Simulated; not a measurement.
## Mg₂ZnTeS₂ (Cmc2_1) at 2 levels of theory

One geometry, relaxed with PBE; plane waves with PAW potentials, scalar-relativistic. No spin polarisation. Gaps are the least over mesh and band path; pressure is positive in compression.

```cif
data_structure
_symmetry_space_group_name_H-M 'Cmc2_1'
_symmetry_Int_Tables_number 36
_cell_length_a 12.3200
_cell_length_b 7.2176
_cell_length_c 6.8053
_cell_angle_alpha 90.000
_cell_angle_beta 90.000
_cell_angle_gamma 90.000
_cell_volume 605.14
loop_
_atom_site_label
_atom_site_type_symbol
_atom_site_symmetry_multiplicity
_atom_site_Wyckoff_symbol
_atom_site_fract_x
_atom_site_fract_y
_atom_site_fract_z
_atom_site_occupancy
Mg1 Mg 8 b 0.68079 0.84735 0.98168 1
Zn1 Zn 4 a 0.50000 0.30689 0.02275 1
Te1 Te 4 a 0.50000 0.66136 0.13332 1
S1 S 8 b 0.66614 0.16456 0.11778 1
```

```tsv
level	cutoff (eV)	k mesh	gap (eV)	pressure (GPa)
PBE	420	6×6×4	2.43	0.0
```

Task: What comes out on the same cell with r2SCAN?

Result:
```
 level  cutoff (eV)  k mesh  gap (eV)  pressure (GPa)
r2SCAN          500   6×6×4      3.04            -1.2
```

Spin-orbit coupling matters for the bands of heavy elements and is left out.

It was reached by relaxing an invented guess, and it needn't be the stable form of this composition.

Wall-clock times with 12 atoms in the input, where recorded: PBE cell relaxation (2 runs), 29 s to 4.2 min each; PBE single point, 5 min; r2SCAN single point, 9.7 min. They ran on one thread of Intel Xeon 6975P-C (Granite Rapids). This isn't a like-for-like benchmark. The hosts were shared with other jobs. The program was a development build.
